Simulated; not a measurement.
Structure: KInS2 as one 4-atom ordering (R-3m) on the rocksalt lattice, at its r2SCAN minimum. It is trigonal, R-3m (No. 166); a = 3.900 Å, c = 21.856 Å in the conventional setting, 23.99 Å³ an atom. K has 6 S at 3.16 Å; In has 6 S at 2.67 Å; S has 3 In at 2.67 Å and 3 K at 3.16 Å.

```
K In S
1.0
     1.95001    1.12584    7.28544
    -1.95001    1.12584    7.28544
     0.00000   -2.25168    7.28544
K In S
1 1 2
Direct
  0.00000 0.00000 0.00000
  0.50000 0.50000 0.50000
  0.23195 0.23195 0.23195
  0.76805 0.76805 0.76805
```

The questions ask for values computed with a PAW code on this geometry. The calculation is non-magnetic, and the structure need not be a phase that has been made.

(1) What gap does LDA give, and where are the band edges?

(2) Estimate the gap with PBE+SOC on 8×8×8.

(3) How does the gap change from LDA to r2SCAN (8×8×8)?

Answers

(1) With LDA the valence top lies at k = (0.062, 0.216, 0.216) and the conduction bottom at Γ, 1.68 eV higher; the smallest vertical gap, at Γ, is 1.86 eV.

(2) With PBE+SOC the valence top lies at k = (0.062, 0.216, 0.216) and the conduction bottom at Γ, 1.97 eV higher; the smallest vertical gap, at Γ, is 2.13 eV. The gap differs by +0.29 eV from LDA's.

(3) With r2SCAN the valence top lies at k = (0.062, 0.216, 0.216) and the conduction bottom at Γ, 2.50 eV higher; the smallest vertical gap, at Γ, is 2.68 eV. The gap differs by +0.82 eV from LDA's.

Only the levels marked +SOC include spin-orbit coupling.

Where an edge lies off the special points, it is a point of the mesh or the k point where a search put PBE's edge or least direct gap, reused for the other functionals, whose own edges may lie a little apart.

Coordinates of k points refer to the reciprocal vectors of the primitive cell of the runs.

PBE's own run along the path (1.98 eV) came before the search for the edges and missed one, so it isn't listed.

Cost: 6 timed runs behind this (inputs of 4 atoms) needed 6.6 to 50 s of wall time each (median 18 s), on 2 threads of Intel Xeon Platinum 8259CL (Skylake/Cascade Lake). Among them: PBE band structure, 6.6 s; LDA single point, 7.5 s; r2SCAN single point, 11 s; PBE relaxation, 24 s; r2SCAN relaxation, 50 s. Launch command: `dft run input.yaml --threads 2 --pin off --max-ram 2211MiB --backend cpu --events-out ev --progress --plain --runs-dir out`. The times give a sense of scale, and aren't a controlled comparison. The hosts were shared, and the program was a development build.
